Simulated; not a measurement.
A crystal relaxed with r2SCAN in a PAW code has space group Cm (No. 8) and a = 11.629 Å, b = 3.493 Å, c = 6.285 Å, β = 99.0°.

```
atom  site       x       y       z
   B    2a  0.0040  0.0000  0.0227
  Al    2a  0.4956  0.0000  0.4986
   B    2a  0.2451  0.5000  0.2331
  Al    2a  0.2541  0.0000  0.7547
  Xx    2a  0.4566  0.0000  0.8569
  Xx    2a  0.4194  0.5000  0.2780
  Xx    2a  0.1782  0.0000  0.0836
  Xx    2a  0.1970  0.5000  0.5224
```

With r2SCAN the valence top lies at Γ and the conduction bottom at L₂, 0.99 eV higher; the smallest vertical gap, at k = (3/8, 3/8, -1/4), is 1.30 eV. With PBE the valence top lies at Γ and the conduction bottom at L₂, 0.72 eV higher; the smallest vertical gap, at k = (3/8, 3/8, -1/4), is 1.04 eV. Meshes: r2SCAN 8×8×4, PBE 8×8×4. r2SCAN's ε∞ is 8.8, 9.0 and 9.1 along x, y and z.

Q: Which element is Xx?
A. P
B. As
C. Sb
D. Bi

A: A. Xx is P: AlBP2, ordered on the zincblende lattice (Cm) with 8 atoms a cell. B is surrounded by 4 P at 2.00–2.06 Å; Al is surrounded by 4 P at 2.32–2.37 Å; B is surrounded by 4 P at 1.98–2.08 Å; Al is surrounded by 4 P at 2.31–2.37 Å; P is surrounded by 2 B at 2.06 Å and 2 Al at 2.34–2.37 Å; P is surrounded by 2 B at 2.00–2.01 Å and 2 Al at 2.32 Å; P is surrounded by 3 B at 2.00–2.08 Å and 1 Al at 2.37 Å; P is surrounded by 1 B at 1.98 Å and 3 Al at 2.31–2.32 Å.

All values are calculated for a non-magnetic cell, which may be hypothetical.

Coordinates of k points refer to the reciprocal vectors of the primitive cell of the runs.

Time and hardware: 5 timed runs behind this (inputs of 8 atoms) took 7.7 s to 4.4 min of wall time each (median 33 s), on 4 threads of Arm Neoverse V2. Among them: PBE band structure, 7.7 s; r2SCAN single point, 13 s; PBE relaxation, 33 s; r2SCAN relaxation, 39 s. The times give a sense of scale, and aren't a controlled comparison. The hosts were shared with other jobs. The program was a development build.
